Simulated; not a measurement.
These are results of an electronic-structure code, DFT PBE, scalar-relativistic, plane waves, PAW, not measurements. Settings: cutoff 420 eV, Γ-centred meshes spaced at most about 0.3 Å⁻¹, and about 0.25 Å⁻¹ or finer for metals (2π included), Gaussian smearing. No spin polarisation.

These are static total energies at zero pressure.

Compare these two cells of MoW₃, each relaxed at this level.

A.

Space group Fm-3m (No. 225). a = 6.356 Å, b = 6.356 Å, c = 6.356 Å, α = 90.00°, β = 90.00°, γ = 90.00°
```json
{"atom": "Mo", "site": "4a", "symmetry": "m-3m", "x": "0.0000", "y": "0.0000", "z": "0.0000"}
{"atom": "W", "site": "8c", "symmetry": "-43m", "x": "0.2500", "y": "0.2500", "z": "0.7500"}
{"atom": "W", "site": "4b", "symmetry": "m-3m", "x": "0.5000", "y": "0.0000", "z": "0.0000"}
```

B.

Space group P4/mmm (No. 123). a = 4.495 Å, b = 4.495 Å, c = 3.177 Å, α = 90.00°, β = 90.00°, γ = 90.00°
```csv
atom,site,symmetry,x,y,z
Mo,1b,4/mmm,0.0000,0.0000,0.5000
W,2f,mmm.,0.0000,0.5000,0.0000
W,1d,4/mmm,0.5000,0.5000,0.5000
```

Question: Which arrangement of the elements on these sites is preferred, and by what margin?

Answer: They are level within the accuracy (2 meV/atom apart, with A the lower in these runs). The two share one framework of sites and differ in which element sits where. A has the BiF3 (D0_3) type, space group Fm-3m (No. 225), 16.0 Å³/atom and no gap on its mesh; B has Mo and W ordered on bcc sites, space group P4/mmm (No. 123), 16.0 Å³/atom and no gap. Counting all near atoms (those within 1.25 times the shortest distance at each site; a plus sign parts nearer from farther groups), A and B both have Mo 8+6, W 8+6. Both come from invented guesses. Shaken at random and relaxed again, B came back. Checks on B: no imaginary mode at Γ (other wave vectors untested).

The k mesh leaves some 4 meV/atom of noise in the energy of each metallic cell. Spin–orbit coupling, which can matter for W, is left out. Cells without such a test can be saddle points.
